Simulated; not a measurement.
All numbers below come from DFT PBE, scalar-relativistic, plane waves, PAW. All cells share a 420 eV cutoff and Γ-centred k meshes spaced at most about 0.3 Å⁻¹ (2π included). No spin polarisation in the final relaxations.

These are static total energies at zero pressure. All come from trial cells, and lower structures may exist.

Question: Order these relaxed structures of Ga2AsP by energy, lowest first, with the energy over the lowest of them.
A. Space group P3m1 (No. 156), trigonal, a = 3.963 Å, c = 6.534 Å. Around Ga on its first site lie 3 P at 2.41 Å and 1 As at 2.49 Å; Ga on its second site has 1 P at 2.40 Å and 3 As at 2.45 Å; around P lie 4 Ga at 2.40–2.41 Å; around As lie 4 Ga at 2.45–2.49 Å.
B. Space group P-4m2 (No. 115), tetragonal, a = 3.976 Å, c = 5.625 Å. Ga has 2 P at 2.41 Å and 2 As at 2.46 Å; around P lie 4 Ga at 2.41 Å; As is surrounded by 4 Ga at 2.46 Å.

Answer: B (0 meV/atom), A (12 meV/atom). Forms: B P and As ordered on zinc blende sites, P-4m2; A P and As ordered on wurtzite sites, P3m1. Counting As or P atoms around Ga (for each partner element, those within 1.25 times its shortest distance or 1.15 times the sum of covalent radii, where it is the nearest in units of that sum or under 1.3): B has Ga 4; A has Ga 4.

Cells relaxed within their symmetry can be saddle points. Some candidate types were left out of the draw beforehand, so a known form may be missing.

Of two of the runs behind this (PBE cell relaxation; inputs of 4 atoms), the shorter took 57 s of wall time and the longer 62 s, on one thread of AMD EPYC 7R43 (Zen 3). Launch command: `dft run input.yaml --threads 1 --pin off --max-ram 2560MiB --backend cpu --events-out ev --progress --plain --runs-dir out`. The hosts were shared with other jobs. The program was a development build.
